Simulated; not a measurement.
A relaxed cell of SnCl4 is given with its symmetry left out. The cell was found from a structure generator's guess, not taken from experiment.

All numbers below come from DFT PBE, scalar-relativistic, plane waves, PAW. Cutoff 420 eV, Γ-centred mesh, Gaussian smearing, no spin polarisation.

```
Sn Cl
1.0
     4.48762    0.00000    0.00000
     0.00000    4.48762    0.00000
     0.00000    0.00000    7.47968
Sn Cl
1 4
Direct
  0.00000 0.00000 0.00000
  0.50000 0.00000 0.20776
  0.00000 0.50000 0.79224
  0.50000 0.00000 0.79224
  0.00000 0.50000 0.20776
```

The zero of energy is the elements' standard structures at the same level (Cl₂ as a molecule); no fitted shifts are applied. The references include grey tin.

**Question.** Find its symmetry and describe it.

**Answer.** P4/mmm (No. 123). Conventional cell: a = 4.488 Å, c = 7.480 Å. Sn has 8 Cl at 2.73 Å; around Cl lie 2 Sn at 2.73 Å and 5 Cl at 3.11–3.17 Å.

**Question.** How far does it lie from the elements in energy?

**Answer.** −0.50 eV/atom. A negative formation energy is needed for stability but isn't enough: competing phases decide.

**Question.** Is it a metal?

**Answer.** Yes, bands cross the Fermi level on the 8×8×6 mesh.

**Question.** From what recipe could a structure generator have reached it?

**Answer.** One such recipe: ordered vacancies on the cation sites of fluorite (P4/mmm, No. 123). Other recipes can lead to the same cell.

The last run used an 8×8×6 mesh (in the run's order of axes) for its 5-atom cell and Gaussian smearing of 0.10 eV. No dispersion correction is applied, so the spacing and binding between layers, chains or molecules are poorly described. The zero gap may come from the functional, which often closes small gaps. A structure relaxed within its symmetry needn't be a true minimum.

Wall-clock times with 5 atoms in the input, where recorded: PBE single point, 3.8 s; PBE cell relaxation (3 runs), 19 to 77 s each. They ran on one thread of Intel Xeon Platinum 8488C (Sapphire Rapids). Launch command: `dft run input.yaml --threads 1 --pin off --max-ram 2048MiB --backend cpu --events-out ev --progress --plain --runs-dir out`. This isn't a like-for-like benchmark. The hosts were shared with other jobs. The program was a development build.
